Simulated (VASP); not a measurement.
# PtSe2 in VASP: notebook, part 2 of 2

VASP 6.6.1. The steps go on from the part before.

## (4) Band structure, LDA

INCAR reads:

```
SYSTEM = PtSe2
ALGO = Normal
DIPOL = 0.5 0.5 0.500
EDIFF = 1E-6
ENCUT = 520
GGA = CA
IDIPOL = 3
ISIF = 2
ISMEAR = 0
LASPH = .True.
LCHARG = .False.
LDIPOL = .True.
LMAXMIX = 4
LREAL = .False.
LVACPOTAV = .True.
LVHAR = .True.
LWAVE = .False.
NBANDS = 18
NELM = 80
PREC = Accurate
SIGMA = 0.03
```

KPOINTS reads:

```
k-points
0
Gamma
  12 12 1
  0 0 0
```

POSCAR reads:

```
PtSe2                                   
1.0
    3.5855193899      0.0000000000      0.0000000000
   -1.7927596949      3.1051508771      0.0000000000
    0.0000000000      0.0000000000     21.1145639800
  Pt              Se            
     1     2
Direct
     0.0000000000000000    0.0000000000000000    0.5000000000000000
     0.3333333300000021    0.6666666699999979    0.5706010946721113
     0.3333333300000021    0.6666666699999979    0.4293989053278885
```

KPOINTS_OPT reads:

```
explicit points
67
Reciprocal
 0.0000000000  0.0000000000  0.0000000000 1
 0.0357142900  0.0000000000  0.0000000000 1
 0.0714285700  0.0000000000  0.0000000000 1
 0.1071428600  0.0000000000  0.0000000000 1
 0.1428571400  0.0000000000  0.0000000000 1
 0.1785714300  0.0000000000  0.0000000000 1
 0.2142857100  0.0000000000  0.0000000000 1
 0.2500000000  0.0000000000  0.0000000000 1
 0.2857142900  0.0000000000  0.0000000000 1
 0.3214285700  0.0000000000  0.0000000000 1
 0.3571428600  0.0000000000  0.0000000000 1
 0.3928571400  0.0000000000  0.0000000000 1
 0.4285714300  0.0000000000  0.0000000000 1
 0.4642857100  0.0000000000  0.0000000000 1
 0.5000000000  0.0000000000  0.0000000000 1
 0.4791666700  0.0416666700  0.0000000000 1
 0.4583333300  0.0833333300  0.0000000000 1
 0.4375000000  0.1250000000  0.0000000000 1
 0.4166666700  0.1666666700  0.0000000000 1
 0.3958333300  0.2083333300  0.0000000000 1
 0.3750000000  0.2500000000  0.0000000000 1
 0.3541666700  0.2916666700  0.0000000000 1
 0.3333333300  0.3333333300  0.0000000000 1
 0.3137254900  0.3137254900  0.0000000000 1
 0.2941176500  0.2941176500  0.0000000000 1
 0.2745098000  0.2745098000  0.0000000000 1
 0.2549019600  0.2549019600  0.0000000000 1
 0.2352941200  0.2352941200  0.0000000000 1
 0.2156862700  0.2156862700  0.0000000000 1
 0.1960784300  0.1960784300  0.0000000000 1
 0.1764705900  0.1764705900  0.0000000000 1
 0.1568627500  0.1568627500  0.0000000000 1
 0.1372549000  0.1372549000  0.0000000000 1
 0.1176470600  0.1176470600  0.0000000000 1
 0.0980392200  0.0980392200  0.0000000000 1
 0.0784313700  0.0784313700  0.0000000000 1
 0.0588235300  0.0588235300  0.0000000000 1
 0.0392156900  0.0392156900  0.0000000000 1
 0.0196078400  0.0196078400  0.0000000000 1
 0.0000000000  0.0000000000  0.0000000000 1
 0.0000000000  0.0000000000  0.0000000000 1
 0.0063360000 -0.0031680000  0.0000000000 1
-0.0063360000  0.0031680000  0.0000000000 1
 0.0184800100 -0.0092400100  0.0000000000 1
-0.0184800100  0.0092400100  0.0000000000 1
 0.0000000000  0.0054871400  0.0000000000 1
 0.0000000000 -0.0054871400  0.0000000000 1
 0.0000000000  0.0160041600  0.0000000000 1
 0.0000000000 -0.0160041600  0.0000000000 1
 0.5000000000  0.0000000000  0.0000000000 1
 0.5063360000 -0.0031680000  0.0000000000 1
 0.4936640000  0.0031680000  0.0000000000 1
 0.5184800100 -0.0092400100  0.0000000000 1
 0.4815199900  0.0092400100  0.0000000000 1
 0.5000000000  0.0054871400  0.0000000000 1
 0.5000000000 -0.0054871400  0.0000000000 1
 0.5000000000  0.0160041600  0.0000000000 1
 0.5000000000 -0.0160041600  0.0000000000 1
 0.3333333300  0.3333333300  0.0000000000 1
 0.3396693300  0.3301653300  0.0000000000 1
 0.3269973300  0.3365013300  0.0000000000 1
 0.3518133400  0.3240933200  0.0000000000 1
 0.3148533200  0.3425733400  0.0000000000 1
 0.3333333300  0.3388204700  0.0000000000 1
 0.3333333300  0.3278461900  0.0000000000 1
 0.3333333300  0.3493374900  0.0000000000 1
 0.3333333300  0.3173291700  0.0000000000 1
```

Potentials or basis: VASP PAW LDA potentials, release 64 (Pt, Se).

The run is started by

```bash
> cat potpaw_LDA.64/Pt/POTCAR potpaw_LDA.64/Se/POTCAR > POTCAR
> mpirun -np 1 vasp_std > vasp.out
```

OUTCAR:

```text
SYSTEM = PtSe2
   EDIFF = 1E-6
   ENCUT = 520
   GGA = CA
   ISIF = 2
   ISMEAR = 0
   LASPH = .True.
   LREAL = .False.
   NELM = 80
   PREC = Accurate

 ion  position               nearest neighbor table
   1  0.000  0.000  0.500-   2 2.55   3 2.55   2 2.55   3 2.55   2 2.55   3 2.55
   2  0.333  0.667  0.571-   1 2.55   1 2.55   1 2.55
   3  0.333  0.667  0.429-   1 2.55   1 2.55   1 2.55

  LATTYP: Found a hexagonal cell.
 ALAT       =     3.5855193899
 C/A-ratio  =     5.8888438979

  Lattice vectors:

 A1 = (   3.5855193899,   0.0000000000,   0.0000000000)
 A2 = (  -1.7927596949,   3.1051508771,   0.0000000000)
 A3 = (   0.0000000000,   0.0000000000,  21.1145639800)

Analysis of symmetry for initial positions (statically):
=====================================================================
 Subroutine PRICEL returns:
 Original cell was already a primitive cell.

 Routine SETGRP: Setting up the symmetry group for a
 hexagonal supercell.

 Subroutine GETGRP returns: Found 12 space group operations
 (whereof 12 operations were pure point group operations)
 out of a pool of 24 trial point group operations.

The static configuration has the point symmetry D_3h.

Analysis of symmetry for dynamics (positions and initial velocities):
=====================================================================
 Subroutine PRICEL returns:
 Original cell was already a primitive cell.

 Routine SETGRP: Setting up the symmetry group for a
 hexagonal supercell.

 Subroutine GETGRP returns: Found 12 space group operations
 (whereof 12 operations were pure point group operations)
 out of a pool of 24 trial point group operations.

The dynamic configuration has the point symmetry D_3h.

 Subroutine INISYM returns: Found 12 space group operations
 (whereof 12 operations are pure point group operations),
 and found     1 'primitive' translations

----------------------------------------------------------------------------------------

                                     Primitive cell

  volume of cell :     235.0807

  direct lattice vectors                    reciprocal lattice vectors
     3.585519390  0.000000000  0.000000000     0.278899621  0.161022771  0.000000000
    -1.792759695  3.105150877  0.000000000     0.000000000  0.322045543  0.000000000
     0.000000000  0.000000000 21.114563980     0.000000000  0.000000000  0.047360675

  length of vectors
     3.585519390  3.585519390 21.114563980     0.322045543  0.322045543  0.047360675

  position of ions in fractional coordinates (direct lattice)
     0.000000000  0.000000000  0.500000000
     0.333333330  0.666666670  0.570601095
     0.333333330  0.666666670  0.429398905

  ion indices of the primitive-cell ions
   primitive index   ion index
                 1           1
                 2           2
                 3           3

----------------------------------------------------------------------------------------

 KPOINTS: k-points

Automatic generation of k-mesh.
 Grid dimensions read from file:
 generate k-points for:   12   12    1

 Generating k-lattice:

  Cartesian coordinates                     Fractional coordinates (reciprocal lattice)
     0.023241635  0.013418564  0.000000000     0.083333333 -0.000000000  0.000000000
     0.000000000  0.026837129  0.000000000     0.000000000  0.083333333  0.000000000
     0.000000000  0.000000000  0.047360675     0.000000000  0.000000000  1.000000000

  Length of vectors
     0.026837129  0.026837129  0.047360675

  Shift w.r.t. Gamma in fractional coordinates (k-lattice)
     0.000000000  0.000000000  0.000000000

 Subroutine IBZKPT returns following result:
 ===========================================

 Found     19 irreducible k-points:

 Following reciprocal coordinates:
            Coordinates               Weight
  0.000000  0.000000  0.000000      1.000000
  0.083333 -0.000000  0.000000      6.000000
  0.166667 -0.000000  0.000000      6.000000
  0.250000 -0.000000  0.000000      6.000000
  0.333333 -0.000000  0.000000      6.000000
  0.416667 -0.000000  0.000000      6.000000
[... 11 lines left out ...]
  0.333333  0.250000  0.000000     12.000000
  0.333333  0.333333  0.000000      2.000000
   k-points           NKPTS =     19   k-points in BZ     NKDIM =     19   number of bands    NBANDS=     18
   number of dos      NEDOS =    301   number of ions     NIONS =      3
   total plane-waves  NPLWV = 125440
   dimension x,y,z NGX =    28 NGY =   28 NGZ =  160
   dimension x,y,z NGXF=    56 NGYF=   56 NGZF=  320
   ions per type =               1   2
   NGX,Y,Z   is equivalent  to a cutoff of  12.98, 12.98, 12.60 a.u.
   NGXF,Y,Z  is equivalent  to a cutoff of  25.96, 25.96, 25.20 a.u.
 SYSTEM =  PtSe2
   PREC   = accura    normal or accurate (medium, high low for compatibility)
   ISTART =      0    job   : 0-new  1-cont  2-samecut
   ICHARG =      2    charge: 1-file 2-atom 10-const
   ISPIN  =      1    spin polarized calculation?
   LNONCOLLINEAR =      F non collinear calculations
   LSORBIT =      F    spin-orbit coupling
   LASPH  =      T    aspherical Exc in radial PAW
   ENCUT  =  520.0 eV  38.22 Ry    6.18 a.u.   6.67  6.67 39.26*2*pi/ulx,y,z
   NELM   =     80;   NELMIN=  2; NELMDL= -5     # of ELM steps
   EDIFF  = 0.1E-05   stopping-criterion for ELM
   LREAL  =      F    real-space projection
   EDIFFG = 0.1E-04   stopping-criterion for IOM
   NSW    =      0    number of steps for IOM
   IBRION =     -1    ionic relax: 0-MD 1-quasi-New 2-CG
   NFREE  =      0    steps in history (QN), initial steepest desc. (CG)
   ISIF   =      2    stress and relaxation
   ISYM   =      2    0-nonsym 1-usesym 2-fastsym
   POTIM  = 0.5000    time-step for ionic-motion
   TEBEG  =    0.0;   TEEND  =   0.0 temperature during run
   PSTRESS=    0.0 pullay stress
   NELECT =      22.0000    total number of electrons
   NUPDOWN=      -1.0000    fix difference up-down
   EMIN   =  10.00;   EMAX   =-10.00  energy-range for DOS
   EFERMI =   0.00;   METHOD = LEGACY
   ISMEAR =     0;   SIGMA  =   0.03  broadening in eV -4-tet -1-fermi 0-gaus
   EFERMI_NEDOS =   21; number of points for ismear=-14 and -15
   IALGO  =     38    algorithm
   IMIX   =      4    mixing-type and parameters
     AMIX     =   0.40;   BMIX     =  1.00
     AMIX_MAG =   1.60;   BMIX_MAG =  1.00
  volume/ion in A,a.u.               =      78.36       528.80
  Fermi-wavevector in a.u.,A,eV,Ry     =   0.743265  1.404566  7.516432  0.552442
  Thomas-Fermi vector in A             =   1.838339
   LORBIT       =      0    0 simple, 1 ext, 2 COOP (PROOUT), +10 PAW based schemes
   GGA     = CA    functional components
   LHFCALC =     F    Hartree Fock is set to
   AEXX    =    0.0000 exact exchange contribution
   IVDW    =     0    specifies the selected vdW correction
   LEPSILON=     F    determine dielectric tensor
   LRPA    =     F    only Hartree local field effects (RPA)
 non-spin polarized calculation
 Gauss-broadening in eV      SIGMA  =   0.03
  energy-cutoff  :      520.00
  volume of cell :      235.08
 maximum number of plane-waves:      6389
 NGX is ok and might be reduce to    28
   NGX = 13   NGY = 13   NGZ = 79

 number of electron      22.0000003 magnetization

 dipolmoment           0.000000      0.000000     -0.000000 electrons x Angstroem

 Free energy of the ion-electron system (eV)
  ---------------------------------------------------
  ext. energy  EPLUGINS =         0.00000000
  ---------------------------------------------------
  free energy    TOTEN  =       -15.41841734 eV

  energy without entropy =      -15.41749157  energy(sigma->0) =      -15.41795445

 E-fermi :  -2.0874     XC(G=0):  -3.5211

 val. band max:       -2.1186645978   @ k =   0.0833   0.0833   0.0000
 cond. band min:      -2.0822424100   @ k =   0.2500  -0.0000   0.0000
 fundamental gap:      0.0364221878
 Fermi energy:        -2.0873949419

 k-point     1 :       0.0000    0.0000    0.0000
  band No.  band energies     occupation
      1     -17.1429      2.00000
      2     -15.5803      2.00000
      3      -8.4552      2.00000
      4      -6.8940      2.00000
      5      -6.8940      2.00000
      6      -6.3530      2.00000
[... 376 lines left out ...]
      5      -6.9188      2.00000
      6      -6.8213      2.00000
[... 10 lines left out ...]
     17       6.4330      0.00000
     18       6.4839      0.00000

------------------------ aborting loop because EDIFF is reached ----------------------------------------

  FORCE on cell =-STRESS in cart. coord.  units (eV):
  Direction    XX          YY          ZZ          XY          YZ          ZX
  --------------------------------------------------------------------------------------
  -------------------------------------------------------------------------------------
  Total       -1.6566011     -1.6566011     -1.7659617     -0.0000000      0.0000000      0.0000000
  in kB      -11.2904601    -11.2904601    -12.0357997     -0.0000000      0.0000000      0.0000000
  external PRESSURE =     -11.5389066 kB  Pullay stress =       0.0000000 kB

 VOLUME and BASIS-vectors are now :
 -----------------------------------------------------------------------------
  energy-cutoff  :      520.00
  volume of cell :      235.08
      direct lattice vectors                 reciprocal lattice vectors
     3.585519390  0.000000000  0.000000000     0.278899621  0.161022771  0.000000000
    -1.792759695  3.105150877  0.000000000     0.000000000  0.322045543  0.000000000
     0.000000000  0.000000000 21.114563980     0.000000000  0.000000000  0.047360675

 POSITION                                       TOTAL-FORCE (eV/Angst)
 -----------------------------------------------------------------------------------
      0.00000      0.00000     10.55728        -0.000000      0.000000      0.000000
     -0.00000      2.07010     12.04799         0.000000     -0.000000     -0.588216
     -0.00000      2.07010      9.06657         0.000000      0.000000      0.588216
 -----------------------------------------------------------------------------------
    total drift:                                0.000013     -0.000007     -0.000000

  FREE ENERGIE OF THE ION-ELECTRON SYSTEM (eV)
  ---------------------------------------------------
  free  energy   TOTEN  =       -15.4184173396 eV

  energy  without entropy=      -15.4174915653  energy(sigma->0) =      -15.41795445

 vacuum level on the upper side and lower side of the slab         2.932         2.932
```

It took 2.7 min on 1 thread of Intel Xeon Platinum 8488C (Sapphire Rapids), shared host; peak memory 0.34 GiB.

Results:

```yaml
Free_energy: -15.4184 eV
Largest_force: 0.588 eV/Å
Band_gap_along_the_path: none (metal or under the smearing width)
Work_function_of_the_upper_face: 5.02 eV
Work_function_of_the_lower_face: 5.02 eV
```

Forces in eV/Å, atoms in the order of the input:
```
Pt   0.000  0.000  0.000
Se   0.000  0.000 -0.588
Se   0.000  0.000  0.588
```

Levels at points of the mesh, in eV from the Fermi level:
```
           k point  band 7  band 8  band 9  band 10  band 11  band 12  band 13  band 14  band 15  band 16
(0.00, 0.00, 0.00)   -4.27   -2.53   -1.63     0.71     0.71     0.96     0.96     2.74     4.57     4.59
(0.50, 0.00, 0.00)   -3.29   -2.83   -2.71    -1.92    -1.43     1.09     1.46     3.04     5.81     6.03
```

Caveat: spin-orbit coupling is left out, which moves the levels of the heavy elements.

## (5) The runs side by side

```tsv
level	potentials or basis	spin	largest force (eV/Å)	work function (eV)
PBE+D3(BJ)	VASP PAW PBE potentials, release 64 (Pt, Se)	SOC, no magnetisation	0.08	4.67
r2SCAN	VASP PAW PBE potentials, release 64 (Pt, Se)	off	0.11	4.83
LDA	VASP PAW LDA potentials, release 64 (Pt, Se)	off	0.59	5.02
```

Alike in all rows: task band structure; cell as given; k mesh 12 × 12 × 1; cutoff (eV) 520; smearing gaussian 0.03 eV.

Caveats: spin-orbit coupling is left out, which moves the levels of the heavy elements (some runs); the PAW data sets were made with another functional, which shifts forces and pressure a little (some runs).

Total energies depend on the potentials used, so only differences within one code and one set of settings carry meaning.
